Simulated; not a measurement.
## SiO2 with nitrogen replacing O: Gradients around a point defect

Defect: nitrogen replacing O, cell charge -1, 24 atoms; a supercell of SiO2 (space group Ima2) built from an entry of the Crystallography Open Database (COD; perhaps a calculated or model structure), with the ions relaxed around the defect (PBE).

```yaml
crystal:
  lattice:
    - [-5.10850, 3.97895, 2.47825]
    - [10.21700, -7.95790, 4.95650]
    - [5.10850, 3.97895, -2.47825]
  atoms:
    - { symbol: Si, position: [0.87157, 0.30702, 0.47133] }
    - { symbol: Si, position: [0.84833, 0.79759, 0.45381] }
    - { symbol: Si, position: [0.14853, 0.20129, 0.53621] }
    - { symbol: Si, position: [0.13685, 0.69661, 0.54996] }
    - { symbol: Si, position: [0.86549, 0.44808, 0.75792] }
    - { symbol: Si, position: [0.85515, 0.94968, 0.75288] }
    - { symbol: Si, position: [0.15597, 0.05243, 0.24553] }
    - { symbol: Si, position: [0.12843, 0.54660, 0.24418] }
    - { symbol: O, position: [0.86620, 0.37692, 0.26369] }
    - { symbol: O, position: [0.87899, 0.88166, 0.26630] }
    - { symbol: O, position: [0.49179, 0.30405, 0.73132] }
    - { symbol: O, position: [0.49589, 0.80851, 0.73732] }
    - { symbol: O, position: [0.87740, 0.05350, 0.60739] }
    - { symbol: O, position: [0.86887, 0.55464, 0.62098] }
    - { symbol: O, position: [0.50126, 0.12975, 0.38494] }
    - { symbol: O, position: [0.48573, 0.62932, 0.37881] }
    - { symbol: N, position: [0.00808, 0.40645, 0.69712] }
    - { symbol: O, position: [0.95886, 0.89197, 0.67329] }
    - { symbol: O, position: [0.12283, 0.14591, 0.31990] }
    - { symbol: O, position: [0.11786, 0.64743, 0.33380] }
    - { symbol: O, position: [0.08006, 0.28931, 0.47145] }
    - { symbol: O, position: [0.08839, 0.79516, 0.50181] }
    - { symbol: O, position: [0.09651, 0.04543, 0.99782] }
    - { symbol: O, position: [0.07265, 0.55152, 0.00222] }
```

Atom numbers follow the list; atoms alike are taken as one site, whose name carries the number of the first.

The defect sits at fractional position (0.0081, 0.4065, 0.6971).

Computed with an electronic-structure code: DFT, r2SCAN, plane waves and PAW, scalar-relativistic, 500 eV cutoff, Γ-centred 4×2×3 k-points, Fermi–Dirac smearing 0.01 eV, cell charge -1.

V_zz is the principal component of the electric field gradient with the largest magnitude, η = (V_xx − V_yy)/V_zz and C_Q = eQV_zz/h.

Moments used: Q(14N) = 20.44 mb; Q(17O) = -25.58 mb. A dash for C_Q marks nuclei without such a moment.

The last gradient column comes from a run on the pure host: its own cell of 12 atoms at the same lattice, r2SCAN, 6×6×6 k-points, ions relaxed with PBE. Small differences can come from the two k-meshes. The host run has forces up to 0.4 eV/Å, so its positions are off equilibrium and its gradients hang on them.

(1) List the sites by distance from the defect with their parameters.

Answers

(1) The run is not spin-polarised.

```tsv
site	atoms alike	distance (Å)	V_zz (10²¹ V/m²)	η	C_Q (MHz)	V_zz (η) in the pure host
N	1	0.00	2.31	0.73	1.14	O 8.50 (0.35)
Si1	1	1.63	-5.72	0.07	–	-0.64 (0.75)
Si5	1	1.63	-5.65	0.14	–	-0.64 (0.75)
O24	1	2.73	8.81	0.31	-5.45	9.40 (0.18)
O21	1	2.74	9.08	0.29	-5.61	9.40 (0.18)
O9	1	2.79	8.22	0.40	-5.09	8.76 (0.32)
O11	1	2.80	8.50	0.40	-5.25	8.76 (0.32)
O14	1	2.80	8.07	0.46	-4.99	8.76 (0.32)
O15	1	2.81	8.43	0.40	-5.22	8.76 (0.32)
Si6	1	4.95	0.65	0.83	–	-0.64 (0.75)
O22	1	5.10	9.24	0.18	-5.71	9.40 (0.18)
```

The nearest sites are listed, then the nearest (where missing) and the farthest of each element: 11 of 24 sites, with |V_zz| up to 9.51 on the others.

Against the pure host, among the host's own atoms, the gradient tensor moves most on Si1 at 1.63 Å, by 5.73 along its most changed direction (V_zz from -0.64 to -5.72, now along another axis); on O22, the farthest listed (5.10 Å), it moves by 0.59. On Si1, Si5 and Si6 the largest value lies along another axis than in the host, so the two V_zz can't be compared directly.

The impurity has 2 Si at 1.63 Å, angle 128°.

The defect repeats with the cell of 24 atoms, so it feels its images. Si6 and O22 lie about as near to a second image as to the first, so V_zz and η there (zeros too) aren't those beside a lone defect. The shape of the repeated cell lowers the symmetry of the defect's site from m to 1, so η and the spread among like neighbours partly reflect the cell. A uniform background compensates the cell's charge. At these positions the forces reach 0.4 eV/Å with r2SCAN.

Of two timed runs behind this (inputs of 12 to 24 atoms), the shorter needed 2.8 min of wall time and the longer 3.2 min, on one thread of Arm Neoverse N1 or Arm Neoverse V2. Launch command: `dft run input.yaml --threads 1 --pin off --max-ram 3072MiB --backend cpu --events-out ev --progress --plain --runs-dir out`. The machines were shared with other jobs. The program was a development build.
